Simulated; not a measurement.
A relaxed cell of Si5Sn is given with its symmetry left out. The cell was found from a structure generator's guess, not taken from experiment.

The calculation used DFT PBE, scalar-relativistic, plane waves, PAW. Cutoff 420 eV, Γ-centred mesh, Gaussian smearing, no spin polarisation.

```
CELL_PARAMETERS angstrom
5.37641 0.00000 0.00000
-2.68821 4.65611 0.00000
0.00000 0.00000 4.14836
ATOMIC_POSITIONS crystal
Si 0.44515 0.44515 0.00000
Si 0.00000 0.55485 0.00000
Si 0.55485 0.00000 0.00000
Si 0.66667 0.33333 0.50000
Si 0.33333 0.66667 0.50000
Sn 0.00000 0.00000 0.50000
```

Energies over the elements count from the elements' standard structures at the same level, with no fitted energy shifts. The references include grey tin.

Problem. Find its symmetry and describe it.

Solution. P-62m (No. 189). Conventional cell: a = 5.376 Å, c = 4.148 Å. Si on a site of symmetry m2m is surrounded by 8 Si at 2.61–2.74 Å and 2 Sn at 3.17 Å; Si on a site of symmetry -6 is surrounded by 6 Si at 2.61 Å, 3 Sn at 3.10 Å and 3 Si at 3.10 Å; Sn is surrounded by 12 Si at 3.10–3.17 Å and 6 Si at 3.63 Å.

Problem. What is its formation energy per atom?

Solution. +0.51 eV/atom. A positive value: parting into the elements would lower its energy.

Problem. Is it a metal?

Solution. Yes, bands cross the Fermi level on the 12×12×10 mesh.

The last run used a 12×12×10 mesh (in the run's order of axes) for its 6-atom cell and Gaussian smearing of 0.10 eV. Symmetry constrained the relaxation, so the result can be a saddle point. Another cell of Si5Sn relaxed alike, in P-3m1, lies 189 meV/atom lower, so this cell isn't the stable form at this level.

Wall-clock times with 6 atoms in the input, where recorded: PBE single point, 6.9 s; PBE cell relaxation (4 runs), 69 s to 13 min each. They ran on one thread of Intel Xeon Platinum 8259CL (Skylake/Cascade Lake). Launch command: `dft run input.yaml --threads 1 --pin off --max-ram 2560MiB --backend cpu --events-out ev --progress --plain --runs-dir out`. This isn't a like-for-like benchmark. The hosts were shared, so the times are rough. The program was a development build.
